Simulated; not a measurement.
# Dielectric response of CaO (110) films

How well do thin rocksalt CaO (110) films screen a perpendicular field?

Program: an electronic-structure code. Level of theory: plane-wave DFT, PBE, built-in PAW (set soft_1); PAW set soft_1, in the first sound run; inputs show where later runs differ. Results are calculated unless marked as measured.

Report form: the programs' logs are mostly left out.

## Step 1: The structure

The cell holds 10 atoms: 5 Ca and 5 O. Cell: a = 3.401 Å, b = 4.810 Å, c = 24.802 Å, α = 90.0°, β = 90.0°, γ = 90.0°. It derives from CaO (rocksalt CaO). Vacuum lies along c.

## Step 2: Relaxing the film, 10 atoms, units 5

The structure is relaxed first, because levels and dipoles at a surface follow the positions of the outer atoms.

input.yaml reads:

```yaml
crystal:
  lattice:
    - [3.40118362, 0.0, 0.0]
    - [0.0, 4.81, 0.0]
    - [0.0, 0.0, 24.802367235]
  atoms:
    - { symbol: Ca, position: [0.5, 0.5, 0.3628685889] }
    - { symbol: O, position: [0.5, 0.0, 0.3628685889] }
    - { symbol: Ca, position: [0.0, 0.0, 0.4314342945] }
    - { symbol: O, position: [0.0, 0.5, 0.4314342945] }
    - { symbol: Ca, position: [0.5, 0.5, 0.5] }
    - { symbol: O, position: [0.5, 0.0, 0.5] }
    - { symbol: Ca, position: [0.0, 0.0, 0.5685657055] }
    - { symbol: O, position: [0.0, 0.5, 0.5685657055] }
    - { symbol: Ca, position: [0.5, 0.5, 0.6371314111] }
    - { symbol: O, position: [0.5, 0.0, 0.6371314111] }
kpoints:
  mp_grid: { grid: [8, 6, 1] }
hamiltonian:
  xc: pbe
  pseudopotentials: { kind: paw, paw: { folder: soft_1 } }
scf:
  occupations: { method: fixed }
  convergence: { dr2_threshold: 1.0e-09 }
efield:
  axis: 3
  dipole_correction: true
  ramp_position: 0.97
  ramp_width: 0.06
relax:
  f_tol: 0.003
  max_steps: 100
output:
  write_potential: true
  write_density: true
  volumetric_format: npy
```

Command:

```sh
$ dft run input.yaml --threads 4 --pin off --max-ram 8192MiB --backend cpu --events-out ev --progress --plain --runs-dir out
```

Wall time 55 s (4 threads of Arm Neoverse V1, shared host); peak memory 0.88 GiB; 3.6 min of CPU time.

The steps of the relaxation:

| step | energy less that of the first step (eV) | largest force component (eV/Å) |
| --- | --- | --- |
| 1 | 0.0000 | 0.9323 |
| 2 | -0.2441 | 0.2871 |
| 3 | -0.2529 | 0.2271 |
| 4 | -0.2674 | 0.0243 |
| 5 | -0.2675 | 0.0109 |
| 6 | -0.2675 | 0.0008 |

Forces are held to the 4 operations that the run works with; a distortion that breaks them can't arise in this run.

The atoms that moved most (Å):

| atom | dx | dy | dz | length |
| --- | --- | --- | --- | --- |
| O2 | 0.000 | 0.000 | 0.111 | 0.111 |
| O10 | 0.000 | 0.000 | -0.111 | 0.111 |
| Ca9 | 0.000 | 0.000 | -0.090 | 0.090 |
| Ca1 | 0.000 | 0.000 | 0.090 | 0.090 |
| O4 | 0.000 | 0.000 | -0.079 | 0.079 |
| O8 | 0.000 | 0.000 | 0.079 | 0.079 |
| Ca7 | 0.000 | 0.000 | 0.072 | 0.072 |
| Ca3 | 0.000 | 0.000 | -0.072 | 0.072 |

Numbers from this step:

* gap on the k-mesh: 2.008 eV
* dipole along the normal: -2.27e-8 e·Å
* ionisation energy, upper face: 3.520 eV
* electron affinity, upper face: 1.513 eV

Running mean over 1.701 Å of the planar mean; the ramp of the sawtooth is left out. The electron's electrostatic potential energy less the highest filled level by z:

| z (Å) | electron's electrostatic potential energy less the highest filled level (eV) |
| --- | --- |
| 4 | 3.52 |
| 5 | 3.52 |
| 6 | 3.50 |
| 7 | 3.34 |
| 8 | 1.01 |
| 9 | -4.24 |
| 10 | -5.59 |
| 11 | -4.39 |
| 12 | -4.36 |
| 13 | -4.23 |
| 14 | -4.57 |
| 15 | -5.62 |
| 16 | -3.70 |
| 17 | 2.01 |
| 18 | 3.41 |
| 19 | 3.51 |
| 20 | 3.52 |
| 21 | 3.52 |

The relaxation took 6 steps and lowered the energy by 0.27 eV; the largest force on the free atoms ends at 7.7e-4 eV/Å.

The gap is 2.01 eV, with the valence edge 3.52 eV and the conduction edge 1.51 eV under the upper vacuum level.

## Step 3: The relaxed film, single point, 10 atoms, units 5

The film was relaxed beforehand; a single point on the relaxed positions gives its levels and potential.

input.yaml, the sections that differ from step 2:

```yaml
crystal:
  lattice:
    - [3.40118362, 0.0, 0.0]
    - [0.0, 4.81, 0.0]
    - [0.0, 0.0, 24.802367235]
  atoms:
    - { symbol: Ca, position: [0.5, 0.5, 0.3664803937] }
    - { symbol: O, position: [0.5, 0.0, 0.3673335122] }
    - { symbol: Ca, position: [0.0, 0.0, 0.428537993] }
    - { symbol: O, position: [0.0, 0.5, 0.4282484971] }
    - { symbol: Ca, position: [0.5, 0.5, 0.5000000005] }
    - { symbol: O, position: [0.5, 0.0, 0.4999999994] }
    - { symbol: Ca, position: [0.0, 0.0, 0.5714620072] }
    - { symbol: O, position: [0.0, 0.5, 0.5717515028] }
    - { symbol: Ca, position: [0.5, 0.5, 0.6335196062] }
    - { symbol: O, position: [0.5, 0.0, 0.632666488] }
output:
  eigenvalues: true
  write_potential: true
  write_density: true
  volumetric_format: npy
# kpoints, hamiltonian, scf, efield: as in step 2
# relax: removed
```

Elapsed: 17 s, on 4 threads; peak memory 0.95 GiB; 65 s of CPU time.

This step gave:

* gap on the k-mesh: 2.006 eV
* dipole along the normal: 6.76e-7 e·Å
* ionisation energy, upper face: 3.521 eV
* electron affinity, upper face: 1.515 eV

Running mean over 1.701 Å of the planar mean; the ramp of the sawtooth is left out. Electron's electrostatic potential energy less the highest filled level against z:

z (Å), electron's electrostatic potential energy less the highest filled level (eV) and a bar from the least value:
```
      3.5       3.52 ##############################
      4.0       3.52 ##############################
      4.5       3.52 ##############################
      5.0       3.52 ##############################
      5.5       3.51 ##############################
      6.0       3.50 ##############################
      6.5       3.46 ##############################
      7.0       3.34 #############################
      7.5       2.89 ############################
      8.0       1.01 ######################
      8.5      -2.25 ###########
      9.0      -4.24 #####
      9.5      -5.27 #
     10.0      -5.59 
     10.5      -4.90 ##
     11.0      -4.39 ####
     11.5      -4.14 #####
     12.0      -4.36 ####
     12.5      -4.52 ####
     13.0      -4.23 #####
     13.5      -4.18 #####
     14.0      -4.57 ###
     14.5      -5.22 #
     15.0      -5.62 
     15.5      -4.87 ##
     16.0      -3.70 ######
     16.5      -0.98 ###############
     17.0       2.01 #########################
     17.5       3.15 #############################
     18.0       3.41 ##############################
     18.5       3.48 ##############################
     19.0       3.51 ##############################
     19.5       3.52 ##############################
     20.0       3.52 ##############################
     20.5       3.52 ##############################
     21.0       3.52 ##############################
     21.5       3.52 ##############################
```

The gap is 2.01 eV, with the valence edge 3.52 eV and the conduction edge 1.51 eV under the upper vacuum level.

## Step 4: Atoms held, 10 atoms, units 5, field 0.05 V/Å

A sawtooth potential applies the field, turning back in the middle of the vacuum. With the dipole correction the typed value is the field outside the slab. The induced dipole is small, so the SCF threshold is tight.

Changes to input.yaml since step 3:

```diff
@@ -23,3 +23,3 @@
   occupations: { method: fixed }
-  convergence: { dr2_threshold: 1.0e-09 }
+  convergence: { dr2_threshold: 1.0e-10 }
 efield:
@@ -29,4 +29,4 @@
   ramp_width: 0.06
+  amplitude: 0.05
 output:
-  eigenvalues: true
   write_potential: true
```

Elapsed: 17 s, on 4 threads; peak memory 0.93 GiB; 67 s of CPU time.

This step gave:

```yaml
gap_on_the_k_mesh: 1.960 eV
dipole_along_the_normal: 0.03385 e·Å
```

The dipole is 0.0338 e·Å, and the gap on the mesh 1.960 eV.

## Step 5: Single point, 10 atoms, units 5, field -0.05 V/Å

Changes to input.yaml since step 4:

```diff
@@ -29,3 +29,3 @@
   ramp_width: 0.06
-  amplitude: 0.05
+  amplitude: -0.05
 output:
```

Elapsed: 17 s, on 4 threads; peak memory 0.93 GiB.

The dipole is -0.0338 e·Å, and the gap on the mesh 1.960 eV.

## Step 6: Response with the atoms held, 10 atoms, units 5

This step: plane-wave DFT, PBE, built-in PAW (set soft_1); response to a field along the normal, atoms held; PAW set soft_1.

The two fields give this film's response with the atoms held: the electronic part.

This step gave:

| Item | Value |
| --- | --- |
| equivalent conductor thickness p/(ε₀AE) | 7.488 Å |
| distance between the outer atoms | 6.623 Å |
| thickness | 8.503 Å |

Local field over the applied field, running mean. From the potentials at -0.05 and 0.05 V/Å; running mean over 1.701 Å, taken twice. The local field over applied field by z:

| z (Å) | local field over applied field |
| --- | --- |
| 4.5 | 0.995 |
| 5.0 | 0.989 |
| 5.5 | 0.975 |
| 6.0 | 0.946 |
| 6.5 | 0.891 |
| 7.0 | 0.798 |
| 7.5 | 0.662 |
| 8.0 | 0.502 |
| 8.5 | 0.349 |
| 9.0 | 0.240 |
| 9.5 | 0.189 |
| 10.0 | 0.192 |
| 10.5 | 0.221 |
| 11.0 | 0.251 |
| 11.5 | 0.267 |
| 12.0 | 0.270 |
| 12.5 | 0.270 |
| 13.0 | 0.269 |
| 13.5 | 0.263 |
| 14.0 | 0.240 |
| 14.5 | 0.208 |
| 15.0 | 0.186 |
| 15.5 | 0.203 |
| 16.0 | 0.276 |
| 16.5 | 0.406 |
| 17.0 | 0.567 |
| 17.5 | 0.720 |
| 18.0 | 0.840 |
| 18.5 | 0.917 |
| 19.0 | 0.960 |
| 19.5 | 0.981 |
| 20.0 | 0.992 |
| 20.5 | 0.997 |

The induced electron density oscillates, so the rows of the table below give means over windows of 0.5 Å about each position, cut where the curve ends. Its maxima inside the range that stand out by 2 % of the span (Å: e/Å³ per V/Å): 8.13: 0.00282, 9.23: 0.00115, 10.06: -3.5e-4, 10.75: -4.0e-4, 11.85: 0.00103, 12.54: 1.6e-4, 13.64: 8.5e-4, 14.33: 7.3e-4, 15.16: 7.8e-4, 15.98: -3.0e-4. Its minima: 8.82: 3.0e-4, 9.65: -7.8e-4, 10.47: -7.3e-4, 11.16: -8.5e-4, 12.26: -1.6e-4, 12.95: -0.00103, 14.05: 4.0e-4, 14.74: 3.5e-4, 15.57: -0.00115, 16.67: -0.00282.

Electrons, planar mean, per unit field. Induced electron density against z; means over each step:

z (Å), induced electron density (e/Å³ per V/Å) and a bar from the least value:
```
      4.5    0.00003 ###############
      5.0    0.00006 ###############
      5.5    0.00014 ###############
      6.0    0.00029 ################
      6.5    0.00060 ##################
      7.0    0.00115 #####################
      7.5    0.00194 ##########################
      8.0    0.00267 ##############################
      8.5    0.00193 ##########################
      9.0    0.00074 ###################
      9.5   -0.00014 ##############
     10.0   -0.00051 ############
     10.5   -0.00059 ###########
     11.0   -0.00063 ###########
     11.5    0.00016 ################
     12.0    0.00054 ##################
     12.5   -0.00006 ##############
     13.0   -0.00076 ##########
     13.5    0.00042 #################
     14.0    0.00055 ##################
     14.5    0.00053 ##################
     15.0    0.00062 ##################
     15.5   -0.00053 ############
     16.0   -0.00081 ##########
     16.5   -0.00257 
     17.0   -0.00244 #
     17.5   -0.00160 ######
     18.0   -0.00089 ##########
     18.5   -0.00046 ############
     19.0   -0.00022 #############
     19.5   -0.00010 ##############
     20.0   -0.00004 ##############
     20.5   -0.00002 ###############
```

By hand: between -0.05 and 0.05 V/Å the dipole changes by 0.06770 e·Å, a slope of 0.6770 e·Å²/V. A perfect conductor of thickness t has p = ε₀AEt, so t = 180.95 × 0.6770 / 16.360 = 7.49 Å (e/ε₀ = 180.95 V·Å, A in Å²).

The induced dipole is that of a conductor 7.49 Å thick.

## Step 7: Relaxing in the field, 10 atoms, field 0.05 V/Å

This step: plane-wave DFT, PBE, built-in PAW (set soft_1); PAW set soft_1.

Now the atoms may follow the field. A weak field makes forces of meV/Å to tens of meV/Å, so the force tolerance is set well below the usual one.

Changes to input.yaml since step 5:

```diff
@@ -29,3 +29,6 @@
   ramp_width: 0.06
-  amplitude: -0.05
+  amplitude: 0.05
+relax:
+  f_tol: 0.0006
+  max_steps: 70
 output:
```

The job ended after 46 s (4 threads; peak memory 0.85 GiB).

No atom moved by 0.005 Å in the relaxation.

Numbers from this step:

* gap on the k-mesh: 1.994 eV
* dipole along the normal: 0.04236 e·Å

The relaxation took 5 steps and lowered the energy by 2.1e-4 eV; the largest force on the free atoms ends at 3.3e-4 eV/Å.

The dipole is 0.0424 e·Å, and the gap on the mesh 1.994 eV.

## Step 8: Field on, atoms free, 10 atoms, field -0.05 V/Å

The opposite sign, again from the field-free geometry; the difference of the two cancels what relaxes without a field.

Changes to input.yaml since step 7:

```diff
@@ -29,3 +29,3 @@
   ramp_width: 0.06
-  amplitude: 0.05
+  amplitude: -0.05
 relax:
```

Run time: 45 s. Hardware: 4 threads; peak memory 0.85 GiB; 3 min of CPU time.

No atom moved by 0.005 Å in the relaxation.

The relaxation took 5 steps and lowered the energy by 2.1e-4 eV; the largest force on the free atoms ends at 3.3e-4 eV/Å.

The dipole is -0.0424 e·Å, and the gap on the mesh 1.994 eV.

## Step 9: Response with the atoms relaxed, 10 atoms, units 5

This step: plane-wave DFT, PBE, built-in PAW (set soft_1); response to a field along the normal, atoms relaxed; PAW set soft_1.

The two relaxed runs give the static response.

This step gave:

```yaml
equivalent_conductor_thickness_p_eps_0ae: 9.371 Å
```

Local field over the applied field, running mean. From the potentials at -0.05 and 0.05 V/Å; running mean over 1.701 Å, taken twice. Local field over applied field against z:

| z (Å) | local field over applied field |
| --- | --- |
| 4.5 | 0.996 |
| 5.0 | 0.990 |
| 5.5 | 0.978 |
| 6.0 | 0.953 |
| 6.5 | 0.905 |
| 7.0 | 0.803 |
| 7.5 | 0.612 |
| 8.0 | 0.350 |
| 8.5 | 0.0742 |
| 9.0 | -0.0765 |
| 9.5 | -0.0845 |
| 10.0 | 0.0400 |
| 10.5 | 0.151 |
| 11.0 | 0.180 |
| 11.5 | 0.100 |
| 12.0 | -0.0193 |
| 12.5 | -0.0459 |
| 13.0 | 0.0151 |
| 13.5 | 0.148 |
| 14.0 | 0.179 |
| 14.5 | 0.117 |
| 15.0 | -0.0242 |
| 15.5 | -0.0983 |
| 16.0 | -0.0333 |
| 16.5 | 0.175 |
| 17.0 | 0.459 |
| 17.5 | 0.698 |
| 18.0 | 0.855 |
| 18.5 | 0.928 |
| 19.0 | 0.965 |
| 19.5 | 0.984 |
| 20.0 | 0.993 |
| 20.5 | 0.997 |

The induced dipole is that of a conductor 9.37 Å thick.

## Step 10: Relaxation, 16 atoms, units 8

This step: plane-wave DFT, PBE, built-in PAW (set soft_1); PAW set soft_1.

System of this step: CaO (110), 8 units. The cell holds 16 atoms: 8 Ca and 8 O. Cell: a = 3.401 Å, b = 4.810 Å, c = 29.904 Å, α = 90.0°, β = 90.0°, γ = 90.0°. It derives from CaO (rocksalt CaO). Vacuum lies along c.

The next thickness, treated alike, so that differences show the interior and the faces cancel.

input.yaml reads:

```yaml
crystal:
  lattice:
    - [3.40118362, 0.0, 0.0]
    - [0.0, 4.81, 0.0]
    - [0.0, 0.0, 29.9041426613]
  atoms:
    - { symbol: Ca, position: [0.5, 0.5, 0.3009616461] }
    - { symbol: O, position: [0.5, 0.0, 0.3009616461] }
    - { symbol: Ca, position: [0.0, 0.0, 0.3578297472] }
    - { symbol: O, position: [0.0, 0.5, 0.3578297472] }
    - { symbol: Ca, position: [0.5, 0.5, 0.4146978483] }
    - { symbol: O, position: [0.5, 0.0, 0.4146978483] }
    - { symbol: Ca, position: [0.0, 0.0, 0.4715659494] }
    - { symbol: O, position: [0.0, 0.5, 0.4715659494] }
    - { symbol: Ca, position: [0.5, 0.5, 0.5284340506] }
    - { symbol: O, position: [0.5, 0.0, 0.5284340506] }
    - { symbol: Ca, position: [0.0, 0.0, 0.5853021517] }
    - { symbol: O, position: [0.0, 0.5, 0.5853021517] }
    - { symbol: Ca, position: [0.5, 0.5, 0.6421702528] }
    - { symbol: O, position: [0.5, 0.0, 0.6421702528] }
    - { symbol: Ca, position: [0.0, 0.0, 0.6990383539] }
    - { symbol: O, position: [0.0, 0.5, 0.6990383539] }
kpoints:
  mp_grid: { grid: [8, 6, 1] }
hamiltonian:
  xc: pbe
  pseudopotentials: { kind: paw, paw: { folder: soft_1 } }
scf:
  occupations: { method: fixed }
  convergence: { dr2_threshold: 1.0e-09 }
efield:
  axis: 3
  dipole_correction: true
  ramp_position: 0.97
  ramp_width: 0.06
relax:
  f_tol: 0.003
  max_steps: 100
output:
  write_potential: true
  write_density: true
  volumetric_format: npy
```

The job ended after 2.1 min (4 threads; peak memory 1.3 GiB).

Step by step:

| step | energy less that of the first step (eV) | largest force component (eV/Å) |
| --- | --- | --- |
| 1 | 0.0000 | 0.9684 |
| 2 | -0.2803 | 0.4095 |
| 3 | -0.3194 | 0.2383 |
| 4 | -0.3364 | 0.0726 |
| 5 | -0.3373 | 0.0459 |
| 6 | -0.3378 | 0.0010 |

The run keeps the 4 symmetry operations that it works with, so distortions that break them were not tested.

The atoms that moved most (Å):

| atom | dx | dy | dz | length |
| --- | --- | --- | --- | --- |
| O4 | 0.000 | 0.000 | -0.122 | 0.122 |
| O14 | 0.000 | 0.000 | 0.122 | 0.122 |
| O16 | 0.000 | 0.000 | -0.103 | 0.103 |
| O2 | 0.000 | 0.000 | 0.103 | 0.103 |
| Ca13 | 0.000 | 0.000 | 0.101 | 0.101 |
| Ca3 | 0.000 | 0.000 | -0.101 | 0.101 |
| Ca1 | 0.000 | 0.000 | 0.071 | 0.071 |
| Ca15 | 0.000 | 0.000 | -0.071 | 0.071 |

The relaxation took 6 steps and lowered the energy by 0.34 eV; the largest force on the free atoms ends at 9.9e-4 eV/Å.

The gap is 2.24 eV, with the valence edge 3.64 eV and the conduction edge 1.40 eV under the upper vacuum level.

## Step 11: Single point on the relaxed film, 16 atoms, units 8

input.yaml, the sections that differ from step 10:

```yaml
crystal:
  lattice:
    - [3.40118362, 0.0, 0.0]
    - [0.0, 4.81, 0.0]
    - [0.0, 0.0, 29.9041426613]
  atoms:
    - { symbol: Ca, position: [0.5, 0.5, 0.3033474185] }
    - { symbol: O, position: [0.5, 0.0, 0.3044051996] }
    - { symbol: Ca, position: [0.0, 0.0, 0.3544387994] }
    - { symbol: O, position: [0.0, 0.5, 0.3537346471] }
    - { symbol: Ca, position: [0.5, 0.5, 0.4149839666] }
    - { symbol: O, position: [0.5, 0.0, 0.4156886678] }
    - { symbol: Ca, position: [0.0, 0.0, 0.4708641849] }
    - { symbol: O, position: [0.0, 0.5, 0.4702596173] }
    - { symbol: Ca, position: [0.5, 0.5, 0.5291358179] }
    - { symbol: O, position: [0.5, 0.0, 0.5297403858] }
    - { symbol: Ca, position: [0.0, 0.0, 0.5850160366] }
    - { symbol: O, position: [0.0, 0.5, 0.584311328] }
    - { symbol: Ca, position: [0.5, 0.5, 0.6455612007] }
    - { symbol: O, position: [0.5, 0.0, 0.6462653502] }
    - { symbol: Ca, position: [0.0, 0.0, 0.6966525821] }
    - { symbol: O, position: [0.0, 0.5, 0.6955947975] }
output:
  eigenvalues: true
  write_potential: true
  write_density: true
  volumetric_format: npy
  elf: true
# kpoints, hamiltonian, scf, efield: as in step 10
# relax: removed
```

The job ended after 38 s (4 threads; peak memory 1.5 GiB; 2.5 min of CPU time).

The gap is 2.24 eV, with the valence edge 3.64 eV and the conduction edge 1.40 eV under the upper vacuum level.

## Step 12: Atoms held, 16 atoms, units 8, field 0.05 V/Å

Changes to input.yaml since step 11:

```diff
@@ -29,3 +29,3 @@
   occupations: { method: fixed }
-  convergence: { dr2_threshold: 1.0e-09 }
+  convergence: { dr2_threshold: 1.0e-10 }
 efield:
@@ -35,4 +35,4 @@
   ramp_width: 0.06
+  amplitude: 0.05
 output:
-  eigenvalues: true
   write_potential: true
@@ -40,2 +40 @@
   volumetric_format: npy
-  elf: true
```

Run time: 40 s. Hardware: 4 threads; peak memory 1.5 GiB; 2.6 min of CPU time.

The dipole is 0.0507 e·Å, and the gap on the mesh 2.055 eV.

## Step 13: Atoms held, 16 atoms, units 8, field -0.05 V/Å

Changes to input.yaml since step 12:

```diff
@@ -35,3 +35,3 @@
   ramp_width: 0.06
-  amplitude: 0.05
+  amplitude: -0.05
 output:
```

Elapsed: 39 s, on 4 threads; peak memory 1.5 GiB; 2.6 min of CPU time.

The dipole is -0.0507 e·Å, and the gap on the mesh 2.055 eV.

## Step 14: Response with the atoms held, 16 atoms, units 8

This step: plane-wave DFT, PBE, built-in PAW (set soft_1); response to a field along the normal, atoms held; PAW set soft_1.

Local field over the applied field, running mean. From the potentials at -0.05 and 0.05 V/Å; running mean over 1.701 Å, taken twice. Table of local field over applied field by z:

z (Å), local field over applied field and a bar from the least value:
```
        5      0.989 ##############################
        6      0.948 ############################
        7      0.801 #######################
        8      0.505 ############
        9      0.239 ##
       10      0.192 
       11      0.267 ###
       12      0.280 ###
       13      0.249 ##
       14      0.258 ###
       15      0.274 ###
       16      0.256 ###
       17      0.251 ##
       18      0.283 ####
       19      0.260 ###
       20      0.188 
       21      0.256 ###
       22      0.537 #############
       23      0.822 ########################
       24      0.955 #############################
       25      0.991 ##############################
```

The induced dipole is that of a conductor 11.20 Å thick.

(Continued in part 2 of 3.)

[Logs are printed without paths, hosts, clocks, repeated set-up lines and the standing remarks that a program may print on its own settings, such as how far it seeks lower states.]

[Hosts, paths, dates, database ids (printed as entryN), source tags and the programs' standing remarks are cut or masked in the printed files.]

[Maps of the electrostatic potential energy from the program leave out the sawtooth potential of an applied field or a dipole correction, so their vacuum need not be flat; planar profiles and work functions include it.]
